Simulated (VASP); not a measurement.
Wanted: the native input for a VASP 6.6.1 run.

```yaml
Task: relaxation of cell and atoms
Functional: r2SCAN
Dispersion: rVV10
Potentials_or_basis: VASP PAW PBE potentials, release 64 (Pt, Se)
Cutoff: 600 eV
k_mesh: 12 × 12 × 1
Occupations: gaussian, width 0.03 eV
Spin: no spin polarisation
Further_INCAR_settings: ALGO = Normal; EDIFF = 1e-06; IBRION = 2; EDIFFG = -0.01; NSW = 90; ISIF = 3
```

The structure of PtSe2 lies in POSCAR:

```
PtSe2
1.0
    3.3175241600      0.0000000000      0.0000000000
   -1.6587620800      2.8730602000      0.0000000000
    0.0000000000      0.0000000000     21.1145639800
Pt Se
1 2
Direct
    0.0000000000      0.0000000000      0.5000000000
    0.3333333300      0.6666666700      0.5737539300
    0.3333333300      0.6666666700      0.4262460700
```

The cell was built by a generator and needn't be a form met in nature.

The input as run:

INCAR

```
SYSTEM = PtSe2
PREC = Accurate ; ENCUT = 600
EDIFF = 1E-6 ; ISMEAR = 0
SIGMA = 0.03 ; LREAL = .False.
LASPH = .True. ; NELM = 120
ALGO = Normal ; ISIF = 3
LWAVE = .False. ; LCHARG = .False.
METAGGA = R2SCAN ; LMIXTAU = .True.
LUSE_VDW = .True. ; IVDW_NL = 2
BPARAM = 11.95 ; CPARAM = 0.0093
IBRION = 2 ; NSW = 90
EDIFFG = -0.01 ; LATTICE_CONSTRAINTS = .TRUE. .TRUE. .FALSE.
```

KPOINTS

```
Automatic mesh
0
Gamma
  12 12 1
  0 0 0
```

Potentials or basis: VASP PAW PBE potentials, release 64 (Pt, Se).

The run is started by

```bash
$ cat potpaw_PBE.64/Pt/POTCAR potpaw_PBE.64/Se/POTCAR > POTCAR
$ mpirun -np 1 vasp_std > vasp.out
```

Results of the run:

```yaml
Relaxed_volume: 78.17 Å³/atom
Relaxed_cell: a = 3.581 Å, b = 3.581 Å, c = 21.115 Å, α = 90.00°, β = 90.00°, γ = 120.00°
Space_group_after_relaxing_to_0.05_Å: P-6m2 (No. 187)
Energy_gained_by_relaxing: 137.9 meV/atom
Ionic_steps: 10
Largest_force_after_relaxing: 0.006 eV/Å
Band_gap_on_the_k_mesh: none (metal or under the smearing width)
```

Caveat: the volume moved by over 15 % at a fixed basis, so the end points are rough; the PAW data sets were made with another functional, which shifts forces and pressure a little.

Run time: 2.2 h on 1 thread of AMD EPYC 7R13 Processor (Zen 3), with other jobs on the host, peak memory 0.95 GiB.
